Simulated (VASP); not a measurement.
# BN, ion-clamped dielectric tensor: which settings are enough?

BN, F-43m (no. 216), 2 atoms in the cell. LDA, ion-clamped dielectric tensor and Born charges; PAW potentials N, B (LDA set). VASP 6.6.1.

Wanted: ion-clamped dielectric constant, mean within 1 %; Born charges within 0.02 e.

Geometry: relaxed with this functional.

POSCAR:
```
BN
1.0
    0.0000000000      1.7912202867      1.7912202867
    1.7912202867      0.0000000000      1.7912202867
    1.7912202867      1.7912202867      0.0000000000
N B
1 1
Direct
    0.2500000000      0.2500000000      0.2500000000
    0.0000000000      0.0000000000      0.0000000000
```

The series start from k mesh: 12x12x12; Plane-wave cutoff (eV): 520; SCF threshold (eV): 1e-8; Precision mode: Accurate; Method: perturbation theory (LEPSILON). Each series keeps the choices made before it, and each single choice may use up half of a tolerance.

## k mesh

| k mesh | Ion-clamped dielectric constant, mean | Born charges, largest deviation (e) | SCF iterations | Time (s) |
|---|---|---|---|---|
| 6x6x6 | 4.666 | 0.014 | 84 | 6.3 |
| 8x8x8 | 4.58 | 0.001 | 85 | 12 |
| 10x10x10 | 4.567 | 0.000 | 86 | 18 |
| 12x12x12 | 4.565 | 0.000 | 85 | 30 |
| 14x14x14 (reference) | 4.565 | 0.000 | 84 | 40 |

Chosen: 8x8x8, the loosest value from which every tighter one stays within half of the tolerance.

## Plane-wave cutoff (eV)

| Plane-wave cutoff (eV) | Ion-clamped dielectric constant, mean | Born charges, largest deviation (e) | SCF iterations | Time (s) |
|---|---|---|---|---|
| 320 | 4.583 | 0.014 | 84 | 5.6 |
| 400 | 4.579 | 0.004 | 84 | 8.3 |
| 460 | 4.579 | 0.001 | 85 | 8.7 |
| 520 | 4.58 | 0.000 | 85 | 12 |
| 640 (reference) | 4.58 | 0.000 | 85 | 16 |

Chosen: 400.

## SCF threshold (eV)

| SCF threshold (eV) | Ion-clamped dielectric constant, mean | Born charges, largest deviation (e) | SCF iterations | Time (s) |
|---|---|---|---|---|
| 0.0001 | 4.579 | 0.001 | 54 | 6.0 |
| 1e-5 | 4.579 | 0.000 | 61 | 6.6 |
| 1e-6 | 4.579 | 0.000 | 70 | 7.2 |
| 1e-7 | 4.579 | 0.000 | 80 | 8.0 |
| 1e-8 (reference) | 4.579 | 0.000 | 84 | 8.3 |

Chosen: 0.0001.

## Precision mode

| Precision mode | Ion-clamped dielectric constant, mean | Born charges, largest deviation (e) | SCF iterations | Time (s) |
|---|---|---|---|---|
| Accurate | 4.579 | 0.000 | 54 | 6.0 |
| Normal | 4.579 | 0.000 | 54 | 2.8 |
| Single | 4.579 | 0.000 | 54 | 5.6 |

Chosen: Accurate; Normal would be accurate enough too and is faster here.

## Method

| Method | Ion-clamped dielectric constant, mean | Born charges, largest deviation (e) | SCF iterations | Time (s) |
|---|---|---|---|---|
| perturbation theory (LEPSILON) | 4.579 | 0.000 | 54 | 6.0 |
| LEPSILON with LPEAD | 4.561 | 0.002 | 40 | 5.4 |
| LEPSILON with LPEAD, IPEAD 2 | 4.539 | 0.003 | 40 | 5.1 |

Chosen: perturbation theory (LEPSILON); no other choice that stays within half of the tolerance saves 30 % of the time.

## All choices together

| Input | Ion-clamped dielectric constant, mean | Born charges, largest deviation (e) | Time (s) |
|---|---|---|---|
| program defaults, k mesh 8x8x8 (naive) | 4.579 | 0.002 | 3.2 |
| chosen settings | 4.579 | 0.003 | 6.0 |
| reference settings throughout | 4.565 | 0.000 | 60 |

The tolerance is met.

## The input

INCAR:
```
ALGO = Normal
EDIFF = 1E-4
ENCUT = 400
GGA = CA
ISMEAR = 0
KPAR = 2
LASPH = True
LCHARG = False
LEPSILON = True
LREAL = False
LWAVE = False
NELM = 120
PREC = Accurate
SIGMA = 0.02
```

KPOINTS:
```
Automatic mesh
0
Gamma
  8 8 8
  0 0 0
```

Commands:
```
cat potpaw_LDA.64/N/POTCAR potpaw_LDA.64/B/POTCAR > POTCAR
mpirun -np 2 vasp_std > vasp.out
```

The naive input happens to agree within the tolerance here, in 3.2 s.

Limits: differences of forces, stresses or dipoles magnify SCF noise, so a threshold of 1e-7 eV is safer than a looser one that happens to pass; the cell was relaxed beforehand at a higher cutoff and on a dense mesh; whether these settings would do for relaxing it wasn't tried.

The chosen input took VASP 6.6.1 6.0 s on 2 cores (AMD EPYC 9R45 (Zen 5)), a shared host.

## An input that fails: band parallelism (NCORE) with linear response

VASP's message: VASP internal routines have requested a change of the k-point set. Unfortunately, this is only possible if NPAR=number of nodes. Please remove the tag NPAR from the INCAR file and restart the ….

Changes against the starting input:
```
- KPAR = 2
+ KPAR = 1
+ NCORE = 2
```
